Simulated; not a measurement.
Tubes are rolled from the relaxed GaSb monolayer (P3m1, bond 2.62 Å, gap on the mesh 0.86 eV), with Ga inside where it is buckled; atoms and period are relaxed, and energies count from the flat sheet.

Computed with DFT PBE, scalar-relativistic, plane waves, PAW.

Cutoff 420 eV, Gaussian smearing of 0.05 eV, energies at zero smearing, symmetry of each start kept, no spin polarisation.

```json
{"start": "(4,4)", "atoms": "16", "k mesh": "1×1×11", "excess energy (meV/atom)": "-80.2", "period (Å)": "4.309", "mean diameter (Å)": "9.83", "gap on the mesh (eV)": "0.94", "highest filled level or Fermi level under vacuum (eV)": "4.80"}
{"start": "(5,0)", "atoms": "20", "k mesh": "1×1×6", "excess energy (meV/atom)": "-83.0", "period (Å)": "7.345", "mean diameter (Å)": "7.28", "gap on the mesh (eV)": "1.00", "highest filled level or Fermi level under vacuum (eV)": "5.02"}
```

Spin-orbit coupling is left out, which matters for the bands of heavy elements. The gap is read on a mesh, which can miss the band edges, so it can be too wide.

Cost: 2 runs of about 47 core-minutes in all, on Arm Neoverse V1 (shared hosts).